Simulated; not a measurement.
Polymorphs of ScAlN₂

Method: DFT PBE, scalar-relativistic, plane waves, PAW. Settings: cutoff 420 eV, Γ-centred meshes spaced at most about 0.3 Å⁻¹, and about 0.25 Å⁻¹ or finer for metals (2π included), Gaussian smearing. Spin is collinear in cells that carry moments; the others ran without spin or lost their moments.

Energies over the elements count from the elements' standard structures at the same level (N₂ as a molecule), with no fitted energy shifts.

All energies are static (0 K, no zero-point motion). Larger cells and other orderings weren't all tried, so the list isn't exhaustive. For metals, differences of a few meV/atom aren't resolved. Kohn–Sham gaps at this level usually fall short of measured ones. The zero gap of Fd-3m, P6/mmm may come from the functional, which often closes small gaps. Another magnetic order may lie lower.

Invented guesses were relaxed alike, and ends that match in structure, energy and magnetic state were merged. ΔE counts from the first row. Coordination counts N atoms around Al and Sc (those within 1.25 times the shortest such distance or 1.15 times the sum of covalent radii, 1.27 where that leaves under three; a plus sign parts nearer from farther groups; the shortest distance is added where it exceeds 1.18 times the sum of covalent radii). The ends were matched against large subsets of the Crystallography Open Database and the Materials Project, so a missing match doesn't prove that a structure is unreported.

```csv
#,reached from,type and space group,atoms,Å³/atom,coordination,ΔE (meV/atom),gap on mesh (eV),moments,in databases
1,Sc and Al ordered on rock salt sites,R-3m (No. 166),4,10.0,"Sc 6, Al 6",0,0.80,none,no match
2,Sc and Al ordered on wurtzite sites,P3m1 (No. 156),4,12.5,"Sc 4, Al 4",51,3.16,none,no match
3,Sc and Al ordered on zinc blende sites,P-4m2 (No. 115),4,12.6,"Sc 4, Al 4",94,2.18,none,no match
4,Sc and Al ordered on rock salt sites,P4/mmm (No. 123),4,10.2,"Sc 6, Al 6",99,0.75,none,no match
5,LiVS2 type (P-3m1),P-3m1 (No. 164),4,10.2,"Sc 6, Al 6",205,0.93,none,no match
6,LiAgO2 type (Pmmm),Pmmm (No. 47),4,12.9,"Sc 4, Al 4",817,0.00,none,no match
7,random cell,P-6m2 (No. 187),4,14.0,"Sc 6, Al 2",819,0.06,none,no match
8,"a relaxed cell, shaken at random and relaxed again",Cm (No. 8),4,12.9,"Sc 7, Al 2",952,0.00,none,no match
9,random cell,Cmmm (No. 65),4,17.8,"Sc 4, Al 4+8 from 3.0 Å",1657,0.00,none,no match
10,random cell,Fd-3m (No. 227),8,25.8,"Sc 4, Al 12 from 3.9 Å",2417,0.00,"parallel, 0.8 μB",no match
11,random cell,P6/mmm (No. 191),4,19.5,"Sc 6, Al 12 from 3.9 Å",2564,0.00,none,no match
```

The lowest: Space group R-3m (No. 166), trigonal, a = 3.055 Å, c = 14.808 Å. Sc has 6 N at 2.21 Å, 6 Al at 3.03 Å and 6 Sc at 3.06 Å; Al is surrounded by 6 N at 2.10 Å and 6 Sc at 3.03 Å; around N lie 3 Al at 2.10 Å and 3 Sc at 2.21 Å. Its energy over the elements is −1.463 eV/atom. A negative formation energy is needed for stability but isn't enough: competing phases decide. An observed structure of this formula, if there is one, may be missing.

Space group R-3m:H (No. 166). a = 3.055 Å, b = 3.055 Å, c = 14.808 Å, α = 90.00°, β = 90.00°, γ = 120.00°
| atom | site | symmetry | x | y | z |
| --- | --- | --- | --- | --- | --- |
| Sc | 3a | -3m | 0.0000 | 0.0000 | 0.0000 |
| Al | 3b | -3m | 0.3333 | 0.6667 | 0.1667 |
| N | 6c | 3m | 0.0000 | 0.0000 | 0.2436 |

The second: Space group P3m1 (No. 156), trigonal, a = 3.340 Å, c = 5.197 Å. Sc has 3 N at 2.03 Å, 1 N at 2.16 Å, 1 N at 3.03 Å and 6 Al at 3.18–3.29 Å; around Al lie 4 N at 1.89–1.99 Å, 6 Sc at 3.18–3.29 Å and 1 N at 3.30 Å; N on its first site has 1 Al at 1.89 Å and 3 Sc at 2.03 Å; N on its second site has 3 Al at 1.99 Å and 1 Sc at 2.16 Å. Counting N atoms around Al and Sc, the first has Sc 6, Al 6 and the second has Sc 4, Al 4. Shaken at random and relaxed again, row 9 falls into row 8, 0.70 eV/atom lower, so it is a saddle point or a shallow minimum. Cells without such a test can be saddle points. Some types were kept out of the candidates beforehand, so the set may lack a known form.
